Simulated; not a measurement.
Computed with DFT PBE, scalar-relativistic, plane waves, PAW. Cutoff 420 eV, Γ-centred meshes of about 0.25 Å⁻¹ or finer for metals and 0.3 Å⁻¹ for insulators (2π included), Gaussian smearing. Collinear spin where magnetic atoms keep a moment.

Temperature and zero-point effects are left out.

Two relaxed structures of Sc6As:

A. (ferromagnetic moments up to 0.2 μB) Space group P-3m1 (No. 164), trigonal, a = 3.479 Å, c = 16.338 Å. Around Sc on its first site lie 6 Sc at 3.21–3.22 Å and 6 Sc at 3.48 Å; Sc on its second site has 3 As at 2.63 Å and 9 Sc at 3.37–3.48 Å; around Sc on its third site lie 12 Sc at 3.21–3.48 Å; As has 6 Sc at 2.63 Å.

B. (no moments) Space group P-31m (No. 162), trigonal, a = 5.976 Å, c = 5.590 Å. Around Sc lie 1 As at 2.61 Å and 12 Sc at 3.16–3.78 Å; As is surrounded by 6 Sc at 2.61 Å.

**Question.** Which would you expect to be lower, and how large is the difference?

**Answer.** A is lower, by 28 meV/atom. A has space group P-3m1 (No. 164), 24.5 Å³/atom and no gap on its mesh; B has space group P-31m (No. 162), 24.7 Å³/atom and no gap. Their magnetic states differ too, which can make part of the margin. Both come from trial cells of a structure search, whose lowest cell (I4/mcm, 23.4 Å³/atom) lies 22 meV/atom below the lower of the two.

For metals, differences of a few meV/atom aren't resolved. The magnetic state reached may not be the lowest. Trial moments fell under 0.15 μB along the way in P-31m; another start might hold them. Cells relaxed within their symmetry can be saddle points. Some structure types and database cells were kept out of the candidates from the start, so a known form may be missing.

Wall time of the runs, where recorded: PBE single point (7 atoms), 23 s; PBE cell relaxation (3 runs, 7 to 14 atoms), 92 s to 11 min each. They ran on one thread of Intel Xeon at 2.7 GHz. Launch command: `dft run input.yaml --threads 1 --pin off --max-ram 2560MiB --backend cpu --events-out ev --progress --plain --runs-dir out`. Each time covers all that its run computed. The hosts were shared with other jobs. The program was a development build.
